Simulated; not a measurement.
Which arrangement of a defect in chalcopyrite MgSiP2 is lowest?

Calculated with an electronic-structure code (density functional theory, PAW, plane waves); no spin–orbit coupling unless a column names it. Supercell Mg16Si16P32Zn, charge +2, a = 11.466 Å, b = 11.466 Å, c = 10.082 Å, α = 90.00°, β = 90.00°, γ = 90.00°, the single k point (¼, ¼, ¼) without its symmetry partners. All starts hold the same atoms, so total energies compare directly. Each was relaxed with PBEsol in a fixed cell; other functionals are single points on PBEsol atoms.

Starts (places in fractions of the cell):
- start 1: an added Zn started as a split pair with a Si atom at (0.500, 0.500, 0.500)
- start 2: an added Zn started as a split pair with a P atom at (0.604, 0.625, 0.625)
- start 3: Zn started at a second open point at (0.508, 0.257, 0.483)
- start 4: Zn started on a Si site and Si started in the widest void, 2.39 Å apart on the ideal sites at (0.500, 0.500, 0.500; 0.625, 0.375, 0.625)
- start 5: Zn started midway between two neighbours at (0.562, 0.448, 0.438)
- start 6: Zn started on a Mg site and Mg started in the widest void, 2.78 Å apart on the ideal sites at (0.500, 0.250, 0.250; 0.258, 0.243, 0.267)
- start 7: Zn started in the widest void at (0.625, 0.375, 0.625)
- start 8: Zn started on a P site and P started in the widest void, 2.53 Å apart on the ideal sites at (0.604, 0.625, 0.625; 0.625, 0.625, 0.875)

Task: Which start is likely to end lowest, and by about how much?

Result: PBEsol: start 1, start 7 (one structure), by 0.06 eV over the next; r²SCAN: start 1, start 7 (one structure), by 0.12 eV over the next.

| start | PBEsol energy above the lowest (eV) | r²SCAN energy above the lowest (eV) | moment (μB; PBEsol, r²SCAN) | nearest atoms at the end (Å) |
| --- | --- | --- | --- | --- |
| start 1 | 0.00 | 0.00 | 0 (no spin) | P 2.33, P 2.33, Mg 2.63, P 2.65 |
| start 2 | 0.06 | 0.12 | 0 (no spin) | P 2.38, P 2.39, P 2.42, P 2.42 |
| start 3 | 0.06 | 0.12 | 0 (no spin) | P 2.38, P 2.38, P 2.41, P 2.42 |
| start 4 | 1.74 | 2.07 | 0 (no spin) | P 2.17, P 2.37, P 2.42, Si 2.50 |
| start 5 | 1.78 | 2.09 | 0 (no spin) | P 2.16, P 2.36, P 2.48, Si 2.48 |
| start 6 | 0.12 | 0.15 | 0 (no spin) | P 2.37, P 2.38, P 2.55, P 2.57 |
| start 7 | 0.00 | 0.00 | 0 (no spin) | P 2.33, P 2.33, Mg 2.63, P 2.66 |
| start 8 | 1.78 | 2.11 | 0 (no spin) | P 2.39, Si 2.45, P 2.55, P 2.71 |

The functionals agree on the lowest. By r²SCAN the Boltzmann weight of the second against the lowest is about 0.2 at 1000 K, before site counts and vibrations. In start 1, start 2, start 7, start 8 an atom moved over 1.2 Å, so the end is another structure than the start's name says.

Nearest atoms count from the first placed atom, else from the first vacant site. Each end is a point of small forces, not tested as a minimum, and a lower structure may exist that no start reached.

Cost: 16 timed runs behind this (inputs of 65 atoms) took 52 s to 5.3 min of wall time each (median 63 s), on 7 threads of Arm Neoverse V2. Of these: r2SCAN single point (8 runs), 52 to 62 s each; PBEsol relaxation (5 runs), 68 s to 5.3 min each. Launch command: `dft run in.yaml --threads 7 --pin off --max-ram 13300MiB --runs-dir r --events-out ev --progress --plain`. Each time covers all that its run computed. The hosts were shared with other jobs. The program was a development build.
